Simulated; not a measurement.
Here is a calculation.

File input.yaml:

```yaml
crystal:
  lattice:
    - [0.0, 2.78673, 2.78673]
    - [2.78673, 0.0, 2.78673]
    - [2.78673, 2.78673, 0.0]
  atoms:
    - { symbol: Ta, position: [0.0, 0.0, 0.0] }
    - { symbol: P, position: [0.75, 0.75, 0.75] }
hamiltonian:
  xc: pbe
  pseudopotentials: { kind: paw }
kpoints:
  mp_grid: { grid: [8, 8, 8] }
scf:
  occupations: { method: fermi_dirac, width: 0.05 }
output:
  forces: true
  stress: true
  eigenvalues: true
relax:
  f_tol: 0.01
  max_steps: 40
  cell: { stress_tol: 0.05, p_target: 2.0 }
```

Potentials or basis: built-in PAW.

Run with:

```console
$ dft run input.yaml --threads 2 --pin off --max-ram 5632MiB --backend cpu --events-out ev --progress --plain --runs-dir out
```

Q: Estimate the relaxed volume.

A: 21.32 Å³/atom.

Q: What does it give for the space group after relaxing (to 0.05 Å)?

A: F-43m (No. 216).

Q: What does it give for the band gap on the k mesh?

A: None (metal or under the smearing width).

Q: What does it give for the relaxed cell?

A: a = 3.921 Å, b = 3.921 Å, c = 3.921 Å, α = 60.00°, β = 60.00°, γ = 60.00°.

Step by step:
```csv
step,energy change (eV),largest force (eV/Å),volume (Å³)
1,0.0000,0.0000,43.28
2,0.0067,0.0000,42.44
3,0.0040,0.0000,42.63
4,0.0042,0.0000,42.63
```

Caveat: the plane-wave basis is chosen anew once the cell has moved, so the energies of steps on either side of that aren't comparable. The run has no spin-orbit coupling, so splittings on Ta are missing.

Cost: the PBE cell relaxation behind this (2 atoms in its input) took 6.3 s of wall time on 2 threads of Intel Xeon at 2.7 GHz, with a peak memory of 0.35 GiB. The host was shared, so the time is rough. The program was a development build.
